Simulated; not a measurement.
## CdAgF3: rattling a relaxed structure

The structure comes from a generated guess, relaxed at this level; another structure or a mixture of phases may lie lower.

These are results of DFT PBE, scalar-relativistic, plane waves, PAW, not measurements. Plane waves to 420 eV, a k mesh through Γ of 6×6×6 on the computed 5-atom cell and Gaussian smearing (0.02 eV); no spin polarisation.

The cell below (5 atoms, space group R3m (No. 160)) is relaxed within its symmetry.

```
Cd Ag F
1.0
     3.09910    1.78927    2.66918
    -3.09910    1.78927    2.66918
     0.00000   -3.57854    2.66918
Cd Ag F
1 1 3
Direct
  0.99165 0.99165 0.99165
  0.40724 0.40724 0.40724
  0.02495 0.49679 0.02495
  0.49679 0.02495 0.02495
  0.02495 0.02495 0.49679
```

For the test a repeat of it with 10 atoms (edges 4.46, 4.46, 8.93 Å) was strained at random (σ = 1.5 % a component), the atoms were moved at random (σ = 0.05 Å), and all was relaxed again on a coarse 4×4×2 mesh (in the run’s order of axes) with 0.10 eV smearing, with no symmetry imposed.

**Question.** What happens?

**Answer.** It doesn't return. The energy falls by 23 meV/atom on that mesh, the volume changes by -0.7 %, and the end has space group P1 (No. 1) at a loose tolerance. Relaxed again on a 6×6×6 mesh with 0.02 eV smearing, the new structure lies 23 meV/atom below the first (mesh in the axes of the run's cell; the cell below is made exact in the group named). Space group P1 (No. 1), triclinic, a = 4.418 Å, b = 4.472 Å, c = 4.483 Å, α = 94.2°, β = 93.0°, γ = 91.7°. Around Cd lie 6 F at 2.20–2.32 Å and 1 Ag at 3.18 Å; around Ag lie 3 F at 2.37–2.45 Å, 2 F at 2.64–2.68 Å and 1 Cd at 3.18 Å; F on its first site has 2 Cd at 2.20–2.32 Å and 1 Ag at 2.37 Å; F on its second site has 2 Cd at 2.24–2.29 Å, 1 Ag at 2.43 Å and 1 Ag at 2.64 Å; 1 more site not described.

```cif
data_structure
_symmetry_space_group_name_H-M 'P1'
_symmetry_Int_Tables_number 1
_cell_length_a 4.4183
_cell_length_b 4.4725
_cell_length_c 4.4832
_cell_angle_alpha 94.239
_cell_angle_beta 92.974
_cell_angle_gamma 91.728
_cell_volume 88.18
loop_
_atom_site_label
_atom_site_type_symbol
_atom_site_symmetry_multiplicity
_atom_site_Wyckoff_symbol
_atom_site_fract_x
_atom_site_fract_y
_atom_site_fract_z
_atom_site_occupancy
Cd1 Cd 1 a 0.99665 0.99469 0.99606 1
Ag1 Ag 1 a 0.67412 0.45116 0.44366 1
F1 F 1 a 0.48930 0.07297 0.07700 1
F2 F 1 a 0.93974 0.49323 0.93448 1
F3 F 1 a 0.95462 0.93352 0.49436 1
```

Wall time of the runs, where recorded: PBE single point (10 atoms), 24 s; PBE cell relaxation (3 runs, 5 to 10 atoms), 1.8 to 8.4 min each. They ran on one thread of Arm Neoverse N1. Launch command: `dft run input.yaml --threads 1 --pin off --max-ram 2560MiB --backend cpu --events-out ev --progress --plain --runs-dir out`. This isn't a like-for-like benchmark. The hosts were shared, so the times are rough. The program was a development build.
